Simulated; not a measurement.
Input

```yaml
crystal:
  lattice:
    - [2.5983742142, 0.0, 0.0]
    - [-1.2991871071, 2.250258078, 0.0]
    - [0.0, 0.0, 4.1892753792]
  atoms:
    - { symbol: Co, position: [0.3333333333, 0.6666666667, 0.25], spin: 1.677 }
    - { symbol: Co, position: [0.6666666667, 0.3333333333, 0.75], spin: 1.677 }
hamiltonian:
  xc: blyp
  pseudopotentials:
    kind: paw
    paw:
      Co: "pseudopotentials/Co.paw"
basis:
  ecutwfc: 420
  fft_grid_basis: typed
kpoints:
  mp_grid: { grid: [23, 23, 13], shift: [0, 0, 0] }
magnetization:
  spin_polarized: true
scf:
  occupations: { method: fermi_dirac, width: 0.05 }
output:
  stress: true
```

Terminal output

```
Engine: dft, x86_64-unknown-linux-gnu
Pseudopotentials: kind: paw
Pseudopotential: Co, paw, valence charge 17, recommended cutoff 420 eV (normal) 
Functional definition: BLYP
  parameter beta = 0.0042
  parameter a = 0.04918
  parameter b = 0.132
  parameter c = 0.2533
  parameter d = 0.349
  exchange = b88_x(beta = beta)
  correlation = lyp_c(a = a, b = b, c = c, d = d)
Crystal: 2 atoms, lattice volume = 24.495 Å³
Basis set: ecut = 420 eV, 465 PW (Γ), exchange–correlation on 36×36×60 points (8 copies of the dense FFT grid, shifted against one another)
Bands: 23, of which v1, the nominal top of the filled ones, is band 17 counted from 1 (16 counted from 0)
Symmetry: 24 space group operations
Space group: P63/mmc (ITA 194), of the structure as read, at distance tolerance 2.9e-5 Å
Magnetic group: BNS 194.263 (UNI 1493), of the structure as read, at distance tolerance 2.9e-5 Å
k-points: 392 of 6877
Non-local potential: Co, projectors of the file, l = 0: 3, l = 1: 2, l = 2: 3, l = 3: 1
PAW form: soft (Blöchl's): semilocal exchange-correlation on the pseudo side does not see the compensation charge
PAW frozen core: Co, regenerated for the run's functional, and the local potential with it (the file was generated under x = pbe(κ = 0.804, μ = 0.2195149727645171), c = pbe(β = 0.06672455060314922))
PAW one-centre angular grid: Co, 590 points (default); XC on 64 Gauss nodes
Initial density: superposition of atomic densities (chi_scale 0.1, normalization cell)
Starting moments: Σ|m| = 3.354 μB on 2 of 2 sites
Initial wavefunctions: pseudopotential atomic-orbital guess
Functional: x = b88, c = lyp
iter 1 solved again at ethr=2.62e-3 eV; its pass at ethr=3.10e-3 eV (dr2=8.90e-1 eV) is discarded
SCF iter   1: F=—  HF=-10267.327434 eV  |F-HF|=—  |Δ(HF+E_count)|=         —  Δρ=9.86e-2 (↑1.94e-2 ↓9.86e-2)  dr2=8.88e-1  dr2_m=7.70e-1  M=3.573 μB ∫|m|=3.761 μB  β_m=0.30  ethr=2.62e-3  ⟨swp⟩=1.0  Hψ=93080  notcnv=0
Mixer restart at iter 1: flushing history
SCF iter   2: F=—  HF=-10267.217833 eV  |F-HF|=—  |Δ(HF+E_count)|=   1.10e-1  Δρ=4.72e-2 (↑3.85e-2 ↓4.72e-2)  dr2=2.44e-2  dr2_m=4.09e-1  M=3.536 μB ∫|m|=3.764 μB  β_m=0.46  ethr=2.61e-3  ⟨swp⟩=2.1  Hψ=25681  notcnv=0
SCF iter   3: F=—  HF=-10268.132519 eV  |F-HF|=—  |Δ(HF+E_count)|=   9.15e-1  Δρ=2.31e-2 (↑5.84e-3 ↓2.31e-2)  dr2=3.79e-2  dr2_m=4.60e-2  M=3.458 μB ∫|m|=3.746 μB  β_m=0.48  ethr=7.17e-5  ⟨swp⟩=2.5  Hψ=42265  notcnv=0  defer=20
SCF iter   4: F=—  HF=-10268.386835 eV  |F-HF|=—  |Δ(HF+E_count)|=   2.54e-1  Δρ=8.07e-3 (↑7.39e-3 ↓8.07e-3)  dr2=3.56e-2  dr2_m=6.42e-4  M=3.396 μB ∫|m|=3.721 μB  β_m=0.74  ethr=7.17e-5  ⟨swp⟩=2.1  Hψ=28383  notcnv=0  defer=216
SCF iter   5: F=—  HF=-10268.450257 eV  |F-HF|=—  |Δ(HF+E_count)|=   6.34e-2  Δρ=1.72e-3 (↑1.72e-3 ↓9.44e-4)  dr2=1.04e-3  dr2_m=8.77e-5  M=3.359 μB ∫|m|=3.692 μB  β_m=0.78  ethr=7.17e-5  ⟨swp⟩=2.0  Hψ=29960  notcnv=0  defer=230
SCF iter   6: F=—  HF=-10268.455377 eV  |F-HF|=—  |Δ(HF+E_count)|=   5.12e-3  Δρ=8.01e-4 (↑5.58e-4 ↓8.01e-4)  dr2=2.96e-4  dr2_m=1.50e-5  M=3.347 μB ∫|m|=3.685 μB  β_m=0.89  ethr=3.07e-6  ⟨swp⟩=2.0  Hψ=34510  notcnv=0  defer=232
SCF iter   7: F=—  HF=-10268.455823 eV  |F-HF|=—  |Δ(HF+E_count)|=   4.46e-4  Δρ=9.44e-5 (↑9.44e-5 ↓5.48e-5)  dr2=1.49e-6  dr2_m=1.47e-7  M=3.343 μB ∫|m|=3.683 μB  β_m=0.81  ethr=8.70e-7  ⟨swp⟩=2.0  Hψ=25070  notcnv=0  defer=232
SCF iter   8: F=—  HF=-10268.455824 eV  |F-HF|=—  |Δ(HF+E_count)|=   1.61e-6  Δρ=4.60e-6 (↑4.49e-6 ↓4.60e-6)  dr2=2.19e-9  dr2_m=3.16e-9  M=3.343 μB ∫|m|=3.683 μB  β_m=0.90  ethr=4.40e-9  ⟨swp⟩=2.0  Hψ=31839  notcnv=0  defer=232
SCF iter   9: F=-10268.455824 eV  HF=-10268.455824 eV  |F-HF|=1.07e-8  |Δ(HF+E_count)|=   6.66e-8  Δρ=7.01e-6 (↑3.39e-6 ↓7.01e-6)  dr2=1.43e-8  dr2_m=9.35e-10  M=3.343 μB ∫|m|=3.683 μB  ethr=6.43e-12  ⟨swp⟩=1.4  Hψ=54163  notcnv=0
SCF 1 converged in 9 iterations: F = -10268.455824 eV  dr2 = 1.43e-8
SCF converged after 9 iterations
Magnetization: 3.3427 μB (18.6714 up, 15.3286 down)
Absolute magnetization: 3.6835 μB (∫|ρ↑−ρ↓|, with the PAW one-centre terms)
Spin contamination: 0.0641 ħ² per cell (⟨S²⟩ above its minimum at these occupations)
Per-site moments (μB) at R_I (Å): [(1.7487004577039833, 1.0627799119793504), (1.7487004577039829, 1.0627799119793504)]
Free energy (F): -10268.455824 eV
Harris-Foulkes:  -10268.455824 eV  (|F-HF|=1.07e-8)
Internal energy: -10268.438352 eV  (E = F + TS)
E sigma→0 (E₀):  -10268.447088 eV
Entropy (-TS):   -0.017472 eV (-8.736 meV/atom)
Fermi energy:    16.562452 eV
--- Per-component energies (eV) ---
  E_band       = -552.244935
  E_kinetic    = 902.371111
  E_local      = -6017.175613  (includes V_loc(G=0)·N_el)
  E_nonlocal   = 908.630554
  E_hartree    = 2517.128630
  E_xc         = -312.606065
  E_vxc        = -401.883303  (∫ρ·V_xc dr)
  E_paw        = -3052.708539  (= ΣΔE_a)
  E_vpaw       = -978.432990  (= ΣTr[D̂ρ^β])
  E_aug_tail   = 0.000123  (compensation charges beyond the density's cutoff)
  E_ewald      = -5214.092733
  E_core_change = 0.014181  (= ΣΔE_core)
  E_smearing   = -0.017472  (= −TS)
  E_closure    = -0.000000  (closes the sum)
  Σ components = -10268.455824   (vs F -10268.455824, Δ=0.00e0)
--- Stress (GPa, compression-positive) ---
      -11.842062      -0.000000       0.000000
       -0.000000     -11.842062       0.000000
        0.000000       0.000000     -11.627822
  P = ⅓ Tr σ = -11.7706 GPa (-117.706 kbar)
```

Cost: the BLYP equation of state behind this (2 atoms in its input) took 5.7 s of wall time on 4 threads (processor not recorded). The program was a development build.
